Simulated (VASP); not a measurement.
# In₁₆Se₁₅: training a force field on the fly along a reaction coordinate

In₁₆Se₁₅, defect, 31 atoms in the cell. PBE, machine-learned force field trained on the fly; PAW potentials In, Se (PBE set).

## Input

INCAR.step1:
```
SYSTEM = In16Se15
PREC = Normal ; ENCUT = 240
EDIFF = 1E-5 ; LREAL = Auto
ALGO = Fast ; NELMIN = 4
NELM = 100 ; ISYM = 0
ISMEAR = 0 ; SIGMA = 0.05
LWAVE = .FALSE. ; LCHARG = .FALSE.
NELECT = 136.0 ; IBRION = 0
ISIF = 2 ; TEBEG = 300
POTIM = 2.0 ; RANDOM_SEED = 908155 0 0
MDALGO = 1 ; ANDERSEN_PROB = 0.1
NSW = 80 ; INCREM = 0.0
ML_LMLFF = .TRUE. ; ML_MODE = train
ML_CTIFOR = 1E-6 ; ML_ICRITERIA = 0
ML_NMDINT = 1
```

INCAR.step2, as INCAR.step1 but for:
```
- TEBEG = 300
- RANDOM_SEED = 908155 0 0
- NSW = 80
- INCREM = 0.0
- ML_CTIFOR = 1E-6
- ML_ICRITERIA = 0
- ML_NMDINT = 1
+ TEBEG = 390
+ RANDOM_SEED = 552209 0 0
+ NSW = 1500
+ INCREM = 0.00324
+ ML_CTIFOR = 0.02
```

INCAR.step3, as INCAR.step2 but for:
```
- RANDOM_SEED = 552209 0 0
- INCREM = 0.00324
+ RANDOM_SEED = 119224 0 0
+ INCREM = -0.00324
```

INCAR.step4:
```
SYSTEM = In16Se15
PREC = Normal ; ENCUT = 240
EDIFF = 1E-5 ; LREAL = Auto
ALGO = Fast ; NELMIN = 4
NELM = 100 ; ISYM = 0
ISMEAR = 0 ; SIGMA = 0.05
LWAVE = .FALSE. ; LCHARG = .FALSE.
NELECT = 136.0 ; ML_LMLFF = .TRUE.
ML_MODE = refit
```

INCAR.step5:
```
SYSTEM = In16Se15
PREC = Normal ; ENCUT = 240
ISYM = 0 ; ISMEAR = 0
SIGMA = 0.05 ; LWAVE = .FALSE.
LCHARG = .FALSE. ; ML_LMLFF = .TRUE.
ML_MODE = run ; NWRITE = 0
IBRION = 0 ; ISIF = 2
TEBEG = 300 ; POTIM = 2.0
RANDOM_SEED = 47620 0 0 ; MDALGO = 1
ANDERSEN_PROB = 0.04 ; NSW = 3600
ML_OUTBLOCK = 10 ; LBLUEOUT = .TRUE.
INCREM = 0.00135
```

INCAR.step6:
```
SYSTEM = In16Se15
PREC = Normal ; ENCUT = 240
ISYM = 0 ; ISMEAR = 0
SIGMA = 0.05 ; LWAVE = .FALSE.
LCHARG = .FALSE. ; ML_LMLFF = .TRUE.
ML_MODE = run ; NWRITE = 2
IBRION = -1 ; NSW = 0
```

INCAR.step7:
```
SYSTEM = In16Se15
PREC = Normal ; ENCUT = 240
EDIFF = 1E-5 ; LREAL = Auto
ALGO = Fast ; NELMIN = 4
NELM = 100 ; ISYM = 0
ISMEAR = 0 ; SIGMA = 0.05
LWAVE = .FALSE. ; LCHARG = .FALSE.
NELECT = 136.0
```

KPOINTS.step1:
```
k-points
0
Gamma
  1 1 1
```

KPOINTS.step8:
```
k-points
0
Gamma
  2 2 2
```

ICONST:
```
X 6 0
Y 6 0
X 7 0
Y 7 0
X 8 0
Y 8 0
X 18 0
Y 18 0
S 2.7 -1.35 2.7 -1.35 2.7 -1.35 -8.1 4.05 0
```

POSCAR.step1:
```
In16Se15
1.0
    8.1000000000      0.0000000000      0.0000000000
   -4.0500000000      7.0148057706      0.0000000000
    0.0000000000      0.0000000000     16.9300000000
In Se
16 15
Selective dynamics
Direct
    0.2500000000      0.5000000000      0.9450000000  T T T
    0.2500000000      0.0000000000      0.9450000000  T T T
    0.7500000000      0.5000000000      0.9450000000  T T T
    0.7500000000      0.0000000000      0.9450000000  T T T
    0.0833333300      0.6666666700      0.4450000000  T T T
    0.0833333300      0.1666666700      0.4450000000  T T T
    0.5833333300      0.6666666700      0.4450000000  T T T
    0.5833333300      0.1666666700      0.4450000000  T T T
    0.2500000000      0.5000000000      0.7590000000  T T T
    0.2500000000      0.0000000000      0.7590000000  T T T
    0.7500000000      0.5000000000      0.7590000000  T T T
    0.7500000000      0.0000000000      0.7590000000  T T T
    0.0833333300      0.6666666700      0.2590000000  T T T
    0.0833333300      0.1666666700      0.2590000000  T T T
    0.5833333300      0.6666666700      0.2590000000  T T T
    0.5833333300      0.1666666700      0.2590000000  T T T
    0.2500000000      0.0000000000      0.5000000000  T T T
    0.8000000000      0.5000000000      0.5000000000  T T T
    0.7500000000      0.0000000000      0.5000000000  T T T
    0.0833333300      0.6666666700      0.0000000000  F F F
    0.0833333300      0.1666666700      0.0000000000  T T T
    0.5833333300      0.6666666700      0.0000000000  T T T
    0.5833333300      0.1666666700      0.0000000000  T T T
    0.2500000000      0.5000000000      0.2040000000  T T T
    0.2500000000      0.0000000000      0.2040000000  T T T
    0.7500000000      0.5000000000      0.2040000000  T T T
    0.7500000000      0.0000000000      0.2040000000  T T T
    0.0833333300      0.6666666700      0.7040000000  T T T
    0.0833333300      0.1666666700      0.7040000000  T T T
    0.5833333300      0.6666666700      0.7040000000  T T T
    0.5833333300      0.1666666700      0.7040000000  T T T
```

POSCAR.step6:
```
In16Se15
   1.00000000000000
     8.0999999999999996    0.0000000000000000    0.0000000000000000
    -4.0499999999999998    7.0148057705999998    0.0000000000000000
     0.0000000000000000    0.0000000000000000   16.9299999999999997
  In              Se
    16    15
Selective dynamics
Direct
  0.2773320400    0.5123722500    0.9397141100  T T T
  0.2686275900    0.0070783400    0.9302436100  T T T
  0.7625456400    0.4540623200    0.9219238500  T T T
  0.7667898800   -0.0198657300    0.9439417700  T T T
  0.0731098700    0.6383278400    0.4032021500  T T T
  0.0588205400    0.1598188800    0.4209084900  T T T
  0.5476281600    0.6393473100    0.4059761700  T T T
  0.5445003200    0.1382516300    0.4007831100  T T T
  0.2831379800    0.5302805100    0.7719690400  T T T
  0.3039601200    1.0332565000    0.7674672800  T T T
  0.7891445200    0.5115667700    0.7573279500  T T T
  0.7715302600    0.0021565600    0.7691298000  T T T
  0.1058476500    0.6354902000    0.2382143100  T T T
  0.1139962900    0.1691275700    0.2516003200  T T T
  0.6375823000    0.6994517300    0.2371875100  T T T
  0.6017195500    0.1915878000    0.2337976500  T T T
  0.2174119600    0.9723576400    0.4938163400  T T T
  0.7164986100    0.4753033700    0.4790664500  T T T
  0.7014729900    0.9766681700    0.4847434300  T T T
  0.0833333300    0.6666666700    0.0000000000  F F F
  0.1291413100    0.1849715400    0.0154762000  T T T
  0.6037070700    0.6381522100    1.0129745800  T T T
  0.5916301700    0.1334824700    0.0096724500  T T T
  0.2905526000    0.4931395600    0.1702666300  T T T
  0.2766224100    0.9761265300    0.1701842700  T T T
  0.7783221300    0.5213780000    0.1626744400  T T T
  0.7893542200    0.0368214400    0.1677804700  T T T
  0.1380462800    0.7004991300    0.6826825300  T T T
  0.1081578100    0.1907483400    0.7094249200  T T T
  0.6174595200    0.6702688600    0.6857630400  T T T
  0.6185692100    0.1583340100    0.6795365000  T T T
```

POSCAR.step9:
```
In16Se15
   1.00000000000000
     8.0999999999999996    0.0000000000000000    0.0000000000000000
    -4.0499999999999998    7.0148057705999998    0.0000000000000000
     0.0000000000000000    0.0000000000000000   16.9299999999999997
  In              Se
    16    15
Selective dynamics
Direct
  0.2457355500    0.4992976800    0.9283442800  T T T
  0.2394680100   -0.0127105400    0.9189885800  T T T
  0.7408525500    0.4991333300    0.9202148800  T T T
  0.7715654600   -0.0075245700    0.9331067600  T T T
  0.0121064900    0.5541118900    0.4076051600  T T T
  0.1153040800    0.1534937700    0.4185405000  T T T
  0.6231680500    0.7436680700    0.3994484300  T T T
  0.5262470800    0.1168428900    0.4084495000  T T T
  0.2621556700    0.4856705600    0.7630741700  T T T
  0.2761613600    0.9979624300    0.7638938000  T T T
  0.7483585000    0.4791325300    0.7514888400  T T T
  0.7754116900   -0.0009143700    0.7684028900  T T T
  0.0239836600    0.6167843800    0.2295596800  T T T
  0.0580849300    0.1290000100    0.2525685400  T T T
  0.5617188800    0.6729603900    0.2276196700  T T T
  0.5571022400    0.1587296700    0.2360367600  T T T
  0.1947984400    0.8570531000    0.4901889500  T T T
  0.4568656600    0.4090532800    0.4776045900  T T T
  0.7994922100    1.0870164200    0.4942161000  T T T
  0.0833333300    0.6666666700    0.0000000000  F F F
  0.1075827900    0.1572906800    0.0098342300  T T T
  0.5801478800    0.6578214400    1.0009543100  T T T
  0.5934371500    0.1649171400   -0.0110182800  T T T
  0.2108617100    0.4484963000    0.1671685900  T T T
  0.2022008200    0.9459443700    0.1588284700  T T T
  0.6838581700    0.4673386600    0.1441294000  T T T
  0.7547090000    0.0419376100    0.1648018700  T T T
  0.1015587700    0.6687248000    0.6850008200  T T T
  0.0877700700    0.1515688500    0.6837133600  T T T
  0.5788524000    0.6522702400    0.6835219900  T T T
  0.6072971700    0.1510011400    0.6765394100  T T T
```

Commands (each step's output is kept before the next begins):
```
cat potpaw_PBE.64/In/POTCAR potpaw_PBE.64/Se/POTCAR > POTCAR
cp INCAR.step1 INCAR
cp KPOINTS.step1 KPOINTS
cp POSCAR.step1 POSCAR
mpirun -np 4 vasp_gam > vasp.out
cp ML_ABN ../ML_AB
cp CONTCAR POSCAR
cp ../ML_AB ML_AB
cp INCAR.step2 INCAR
mpirun -np 4 vasp_gam > vasp.out
cp ML_ABN ../ML_AB
cp CONTCAR POSCAR
cp ../ML_AB ML_AB
cp INCAR.step3 INCAR
mpirun -np 4 vasp_gam > vasp.out
cp ML_ABN ../ML_AB
cp ML_FFN ../ML_FF.bayes
cp CONTCAR POSCAR
cp ../ML_AB ML_AB
cp INCAR.step4 INCAR
mpirun -np 4 vasp_gam > vasp.out
cp ML_FFN ../ML_FF
cp ../ML_FF ML_FF
cp INCAR.step5 INCAR
mpirun -np 4 vasp_gam > vasp.out
cp XDATCAR ../XDATCAR.path
# POSCAR: frame 29 of ../XDATCAR.path
cp INCAR.step6 INCAR
cp POSCAR.step6 POSCAR
mpirun -np 4 vasp_gam > vasp.out
rm ML_AB
# POSCAR: frame 29 of ../XDATCAR.path
cp INCAR.step7 INCAR
mpirun -np 4 vasp_gam > vasp.out
# POSCAR: frame 29 of ../XDATCAR.path
cp KPOINTS.step8 KPOINTS
mpirun -np 4 vasp_std > vasp.out
# POSCAR: frame 180 of ../XDATCAR.path
cp INCAR.step6 INCAR
cp KPOINTS.step1 KPOINTS
cp POSCAR.step9 POSCAR
mpirun -np 4 vasp_gam > vasp.out
# POSCAR: frame 180 of ../XDATCAR.path
cp INCAR.step7 INCAR
mpirun -np 4 vasp_gam > vasp.out
# POSCAR: frame 180 of ../XDATCAR.path
cp KPOINTS.step8 KPOINTS
mpirun -np 4 vasp_std > vasp.out
```

## Result

- Force error of the fit (eV/Å): 0.037
- Energy error of the fit (eV/atom): 0.0009
- DFT steps: 372

The training runs are MD at 300 to 390 K, 6.2 ps in all.

Reaction coordinate: Se hopping into a neighbouring vacancy.

Between a frame near the start and one halfway, the force field gives 0.012 eV and DFT 0.127 eV (0.365 eV on a denser k mesh).

So the force field is off by 0.11 eV there.

ICONST:
```
X 6 0
Y 6 0
X 7 0
Y 7 0
X 8 0
Y 8 0
X 18 0
Y 18 0
S 2.7 -1.35 2.7 -1.35 2.7 -1.35 -8.1 4.05 0
```

ML_LOGFILE.step1:
```
# STATUS This line describes the overall status of each step.
# STATUS
# STATUS nstep ..... MD time step or input structure counter
# STATUS state ..... One-word description of step action
# STATUS             - "accurate"  (1) : Errors are low, force field is used
# STATUS             - "threshold" (2) : Errors exceeded threshold, structure is sampled from ab initio
# STATUS             - "learning"  (3) : Stored configurations are used for training force field
# STATUS             - "critical"  (4) : Errors are high, ab initio sampling and learning is enforced
# STATUS             - "predict"   (5) : Force field is used in prediction mode only, no error checking
# STATUS             - "predfast"  (6) : Prediction mode only, no error checking, no error estimates
# STATUS             - "interval"  (7) : Errors exceeded threshold, but too close to last sampling (ML_NMDINT)
# STATUS is ........ Integer representation of above one-word description (integer in parenthesis)
# STATUS doabin .... Perform ab initio calculation (T/F)
# STATUS iff ....... Force field available (T/F, False after startup hints to possible convergence problems)
[... 34 lines left out ...]
BEEF                   77   8.62260395E-06   1.01711089E-02   4.85445066E-03   1.00000000E-06   1.72217026E-01   1.00922094E-01
BEEF                   78   8.79883453E-06   1.07789222E-02   4.94546042E-03   1.00000000E-06   1.78831689E-01   1.04787221E-01
BEEF                   79   8.46375371E-06   1.00443334E-02   4.71146855E-03   1.00000000E-06   1.69345047E-01   9.96723273E-02
BEEF                   80   8.75048480E-06   1.05780499E-02   4.86210113E-03   1.00000000E-06   1.77726831E-01   1.05017365E-01
ERR                    77   1.40821916E-04   2.29903395E-02   3.94241086E-01
ERR                    78   1.72037741E-04   2.36869451E-02   5.15258129E-01
ERR                    79   1.73563477E-04   2.25591715E-02   4.02903781E-01
ERR                    80   2.01945955E-04   2.39814649E-02   5.34257273E-01
```

ML_LOGFILE.step2:
```
# STATUS This line describes the overall status of each step.
# STATUS
# STATUS nstep ..... MD time step or input structure counter
# STATUS state ..... One-word description of step action
# STATUS             - "accurate"  (1) : Errors are low, force field is used
# STATUS             - "threshold" (2) : Errors exceeded threshold, structure is sampled from ab initio
# STATUS             - "learning"  (3) : Stored configurations are used for training force field
# STATUS             - "critical"  (4) : Errors are high, ab initio sampling and learning is enforced
# STATUS             - "predict"   (5) : Force field is used in prediction mode only, no error checking
# STATUS             - "predfast"  (6) : Prediction mode only, no error checking, no error estimates
# STATUS             - "interval"  (7) : Errors exceeded threshold, but too close to last sampling (ML_NMDINT)
# STATUS is ........ Integer representation of above one-word description (integer in parenthesis)
# STATUS doabin .... Perform ab initio calculation (T/F)
# STATUS iff ....... Force field available (T/F, False after startup hints to possible convergence problems)
[... 34 lines left out ...]
BEEF                 1497   8.49102400E-06   2.85414372E-02   8.59875519E-03   2.34994608E-02   3.00756356E-01   2.00630365E-01
BEEF                 1498   8.49570063E-06   2.83661240E-02   8.57961636E-03   2.34994608E-02   2.99601767E-01   2.00247927E-01
BEEF                 1499   8.51516480E-06   2.86153977E-02   8.62136570E-03   2.34994608E-02   3.00522356E-01   2.01370337E-01
BEEF                 1500   7.93959957E-06   2.22169744E-02   7.69990138E-03   2.31787204E-02   2.73199577E-01   1.77478811E-01
ERR                  1322   5.74001130E-04   2.99240403E-02   5.58250337E-01
ERR                  1372   5.80483699E-04   3.00574588E-02   5.76833040E-01
ERR                  1448   5.97272676E-04   3.03186084E-02   5.62251268E-01
ERR                  1500   6.25328342E-04   3.05780228E-02   5.58202119E-01
```

ML_LOGFILE.step3:
```
# STATUS This line describes the overall status of each step.
# STATUS
# STATUS nstep ..... MD time step or input structure counter
# STATUS state ..... One-word description of step action
# STATUS             - "accurate"  (1) : Errors are low, force field is used
# STATUS             - "threshold" (2) : Errors exceeded threshold, structure is sampled from ab initio
# STATUS             - "learning"  (3) : Stored configurations are used for training force field
# STATUS             - "critical"  (4) : Errors are high, ab initio sampling and learning is enforced
# STATUS             - "predict"   (5) : Force field is used in prediction mode only, no error checking
# STATUS             - "predfast"  (6) : Prediction mode only, no error checking, no error estimates
# STATUS             - "interval"  (7) : Errors exceeded threshold, but too close to last sampling (ML_NMDINT)
# STATUS is ........ Integer representation of above one-word description (integer in parenthesis)
# STATUS doabin .... Perform ab initio calculation (T/F)
# STATUS iff ....... Force field available (T/F, False after startup hints to possible convergence problems)
[... 34 lines left out ...]
BEEF                 1497   1.01596803E-05   2.71319104E-02   9.94860416E-03   2.48394637E-02   3.50425770E-01   2.28100444E-01
BEEF                 1498   1.02020237E-05   2.77654338E-02   1.00096658E-02   2.48394637E-02   3.51525007E-01   2.29342888E-01
BEEF                 1499   1.02527399E-05   2.84729178E-02   1.00796126E-02   2.48394637E-02   3.53097128E-01   2.31093061E-01
BEEF                 1500   1.01571908E-05   2.64882386E-02   9.63833710E-03   2.49029787E-02   3.34012616E-01   2.16624815E-01
ERR                  1372   1.14570142E-03   3.91033138E-02   8.31697233E-01
ERR                  1422   1.12710424E-03   3.94784780E-02   8.22011693E-01
ERR                  1472   1.12961485E-03   3.97644380E-02   8.26769267E-01
ERR                  1500   1.13037635E-03   3.99356293E-02   8.27791560E-01
```

ML_LOGFILE.step4:
```
# STATUS This line describes the overall status of each step.
# STATUS
# STATUS nstep ..... MD time step or input structure counter
# STATUS state ..... One-word description of step action
# STATUS             - "accurate"  (1) : Errors are low, force field is used
# STATUS             - "threshold" (2) : Errors exceeded threshold, structure is sampled from ab initio
# STATUS             - "learning"  (3) : Stored configurations are used for training force field
# STATUS             - "critical"  (4) : Errors are high, ab initio sampling and learning is enforced
# STATUS             - "predict"   (5) : Force field is used in prediction mode only, no error checking
# STATUS             - "predfast"  (6) : Prediction mode only, no error checking, no error estimates
# STATUS             - "interval"  (7) : Errors exceeded threshold, but too close to last sampling (ML_NMDINT)
# STATUS is ........ Integer representation of above one-word description (integer in parenthesis)
# STATUS doabin .... Perform ab initio calculation (T/F)
# STATUS iff ....... Force field available (T/F, False after startup hints to possible convergence problems)
[... 19 lines left out ...]
# BEEF bee_max_stress ... Bayesian error estimate of stresses (max) (kB)
# BEEF bee_ave_stress ... Bayesian error estimate of stresses (average) (kB)
# BEEF              nstep       bee_energy    bee_max_force    bee_ave_force        threshold   bee_max_stress   bee_ave_stress
# BEEF                  2                3                4                5                6                7                8
# SPRSC This line shows the results of sparsification regarding the number
# SPRSC of reference structures and local reference configurations.
# SPRSC
STATUS                  0  learning  3      T      F         0         0
STATUS                  1  accurate  1      F      T         1         1
SPRSC                   0       370       370 In       823       823 Se       675       675
ERR                     0   9.32339028E-04   3.72563709E-02   7.87921584E-01
```

Limits: the supercell is small and its DFT mesh coarse.

VASP 6.6.1 took 2132 s on 4 cores (Intel Xeon Platinum 8259CL @ 2.50GHz (Skylake/Cascade Lake)), a shared host.
